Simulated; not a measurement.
Input

```yaml
crystal:
  lattice:
    - [-1.3498227877, 1.3498227877, 1.3498227877]
    - [1.3498227877, -1.3498227877, 1.3498227877]
    - [1.3498227877, 1.3498227877, -1.3498227877]
  atoms:
    - { symbol: Fe, position: [0.0, 0.0, 0.0] }
hamiltonian:
  xc: lda
  pseudopotentials:
    kind: paw_fr
    paw:
      Fe: "pseudopotentials/Fe.paw"
basis:
  ecutwfc: 420
  fft_grid_basis: typed
kpoints:
  mp_grid: { grid: [16, 16, 16], shift: [0, 0, 0] }
magnetization:
  noncollinear: true
  spin_orbit: true
scf:
  occupations: { method: fermi_dirac, width: 0.1 }
```

and its output:

```
Warning: the record states the generating functional pbe (its physics header spells it `PBE`), which answers neither for hamiltonian.xc's functional nor for the lda family's — results may be inconsistent (PPs are generated against a specific XC)
Engine: dft, x86_64-unknown-linux-gnu
Pseudopotentials: kind: paw_fr
Pseudopotential: Fe, paw_fr, valence charge 16, recommended cutoff 420 eV (normal) 
Functional definition: SPW92
  exchange = slater_x
  correlation = pw_c
non-collinear run that drives no moment, with spin-orbit: no starting moment large enough to seed its density (crystal.atoms[].spin), no starting occupations that ask for one, no magnetisation constraint and no magnetic field, so the semilocal B_xc is pinned to zero
Crystal: 1 atoms, lattice volume = 9.838 Å³
Basis set: ecut = 420 eV, 201 PW (Γ)
Bands: 24, of which v1, the nominal top of the filled ones, is band 16 counted from 1 (15 counted from 0)
Symmetry: 48 space group operations + 48 with time reversal
Magnetic group: BNS 229.141 (UNI 1643), of the structure as read, at distance tolerance 2.1e-5 Å
k-points: 145 of 4096
Projection manifold: j_resolved (fully-relativistic pseudo-atomic orbitals)
Non-local potential: Fe, projectors of the file, l = 0: 3, l = 1: 4, l = 2: 6, l = 3: 2
PAW form: soft (Blöchl's): semilocal exchange-correlation on the pseudo side does not see the compensation charge
PAW frozen core: Fe, regenerated for the run's functional, and the local potential with it (the file was generated under x = pbe(κ = 0.804, μ = 0.2195149727645171), c = pbe(β = 0.06672455060314922))
PAW one-centre angular grid: Fe, 590 points (default); XC on 64 Gauss nodes
Initial density: superposition of atomic densities (chi_scale 0.1, normalization cell)
Initial wavefunctions: pseudopotential atomic-orbital guess
Functional: x = slater, c = lda
SCF iter   1: F=—  HF=-4420.196787 eV  |F-HF|=—  |Δ(HF+E_count)|=         —  Δρ=1.35e-1  dr2=1.02e0  dr2_m=0.00e0 (ungated)  ethr=3.10e-3  |M|=0.00e0 ∫|m|=0.00e0 μB  |m|>n=0.0e0 m-floor=0.0e0 τ_xc=0.0e0  β_m=0.30  ⟨swp⟩=6.3  Hψ=8843  notcnv=0  defer=32
SCF iter   2: F=—  HF=-4419.942820 eV  |F-HF|=—  |Δ(HF+E_count)|=   2.54e-1  Δρ=1.51e-2  dr2=4.26e-3  dr2_m=0.00e0 (ungated)  ethr=3.10e-3  |M|=0.00e0 ∫|m|=0.00e0 μB  |m|>n=0.0e0 m-floor=0.0e0 τ_xc=0.0e0  β_m=0.30  ⟨swp⟩=3.2  Hψ=3870  notcnv=0  defer=138
SCF iter   3: F=—  HF=-4419.917539 eV  |F-HF|=—  |Δ(HF+E_count)|=   2.53e-2  Δρ=1.43e-2  dr2=6.83e-3  dr2_m=0.00e0 (ungated)  ethr=2.66e-5  |M|=0.00e0 ∫|m|=0.00e0 μB  |m|>n=0.0e0 m-floor=0.0e0 τ_xc=0.0e0  β_m=0.50  ⟨swp⟩=2.0  Hψ=3293  notcnv=0  defer=138
SCF iter   4: F=—  HF=-4419.899954 eV  |F-HF|=—  |Δ(HF+E_count)|=   1.76e-2  Δρ=2.03e-3  dr2=2.90e-4  dr2_m=0.00e0 (ungated)  ethr=2.66e-5  |M|=0.00e0 ∫|m|=0.00e0 μB  |m|>n=0.0e0 m-floor=0.0e0 τ_xc=0.0e0  β_m=0.75  ⟨swp⟩=2.0  Hψ=3271  notcnv=0  defer=138
SCF iter   5: F=—  HF=-4419.899964 eV  |F-HF|=—  |Δ(HF+E_count)|=   9.90e-6  Δρ=3.96e-4  dr2=7.58e-6  dr2_m=0.00e0 (ungated)  ethr=1.81e-6  |M|=0.00e0 ∫|m|=0.00e0 μB  |m|>n=0.0e0 m-floor=0.0e0 τ_xc=0.0e0  β_m=0.88  ⟨swp⟩=2.1  Hψ=2218  notcnv=0  defer=138
SCF iter   6: F=—  HF=-4419.899958 eV  |F-HF|=—  |Δ(HF+E_count)|=   5.98e-6  Δρ=2.87e-5  dr2=4.45e-8  dr2_m=0.00e0 (ungated)  ethr=6.25e-10  |M|=0.00e0 ∫|m|=0.00e0 μB  |m|>n=0.0e0 m-floor=0.0e0 τ_xc=0.0e0  β_m=0.89  ⟨swp⟩=2.6  Hψ=5897  notcnv=0
SCF iter   7: F=-4419.899958 eV  HF=-4419.899958 eV  |F-HF|=2.27e-11  |Δ(HF+E_count)|=   5.44e-9  Δρ=6.66e-7  dr2=2.90e-11  dr2_m=0.00e0 (ungated)  ethr=2.78e-10  |M|=0.00e0 ∫|m|=0.00e0 μB  |m|>n=0.0e0 m-floor=0.0e0 τ_xc=0.0e0  ⟨swp⟩=1.1  Hψ=4643  notcnv=0
SCF 1 converged in 7 iterations: F = -4419.899958 eV  dr2 = 2.90e-11
SCF converged after 7 iterations
Magnetization: |M| = 0.0000 μB,  M = (+0.0000, +0.0000, +0.0000) μB
Absolute magnetization: 0.0000 μB (∫|m|)
  site 0: m = (+0.0000, +0.0000, +0.0000) μB, |m| = 0.0000 μB  (R = 0.96 Å)
Free energy (F): -4419.899958 eV
Harris-Foulkes:  -4419.899958 eV  (|F-HF|=2.27e-11)
Internal energy: -4419.804044 eV  (E = F + TS)
E sigma→0 (E₀):  -4419.852001 eV
Entropy (-TS):   -0.095914 eV (-95.914 meV/atom)
Fermi energy:    21.746052 eV
--- Per-component energies (eV) ---
  E_band       = -164.062964
  E_kinetic    = 356.791021
  E_local      = -1886.704500  (includes V_loc(G=0)·N_el)
  E_nonlocal   = 218.712494
  E_hartree    = 798.547787
  E_xc         = -119.160287
  E_vxc        = -154.246939  (∫ρ·V_xc dr)
  E_paw        = -1303.746450  (= ΣΔE_a)
  E_vpaw       = -295.711834  (= ΣTr[D̂ρ^β])
  E_aug_tail   = 0.000917  (compensation charges beyond the density's cutoff)
  E_ewald      = -2484.648360
  E_core_change = 0.403334  (= ΣΔE_core)
  E_smearing   = -0.095914  (= −TS)
  E_closure    = -0.000000  (closes the sum)
  Σ components = -4419.899958   (vs F -4419.899958, Δ=0.00e0)
```

A run of the calculation behind this took 0.98 s on 4 threads (processor not recorded). The program was a development build.
